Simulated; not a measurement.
Computed with an electronic-structure code, DFT PBE, scalar-relativistic, plane waves, PAW. Settings: cutoff 420 eV, Γ-centred meshes spaced at most about 0.3 Å⁻¹, and about 0.25 Å⁻¹ or finer for metals (2π included), Gaussian smearing. No spin polarisation.

All energies are static (0 K, no zero-point motion).

Problem. Which of these relaxed structures of CaF is the lowest in energy?
1.

```xyz
2
Lattice="0.0000 2.8079 2.8079 2.8079 0.0000 2.8079 2.8079 2.8079 0.0000" Properties=species:S:1:pos:R:3 pbc="T T T"
Ca    4.2119    4.2119    4.2119
F     0.0000    0.0000    0.0000
```

2.

```xyz
4
Lattice="3.8507 0.0000 0.0000 -1.9254 3.3348 0.0000 0.0000 0.0000 6.4611" Properties=species:S:1:pos:R:3 pbc="T T T"
Ca    1.9254    1.1116    1.5991
Ca    0.0000    2.2232    4.8620
F     1.9254    1.1116    4.0451
F     0.0000    2.2232    2.4160
```

Solution. 2. The other, cell 1, lies 250 meV/atom higher. Forms: cell 2 P-3m1; cell 1 zinc blende type, F-43m. Counting F atoms around Ca (those within 1.25 times the shortest such distance or 1.15 times the sum of covalent radii): cell 2 has Ca 4; cell 1 has Ca 4. Origin: cell 1, invented; cell 2, invented, then shaken at random and relaxed again. The lowest form computed isn't among them: it has the litharge type, space group P4/nmm (No. 129), 22.1 Å³/atom and lies 69 meV/atom below the best shown.

In F-43m an odd number of electrons in the primitive cell allows no gap without spin; a larger cell or a magnetic state could open one. A magnetic state wasn't ruled out in cells without spin, among them P-3m1, F-43m. Cells relaxed within their symmetry can be saddle points. Some structure types and database cells were kept out of the candidates from the start, so a known form may be missing.
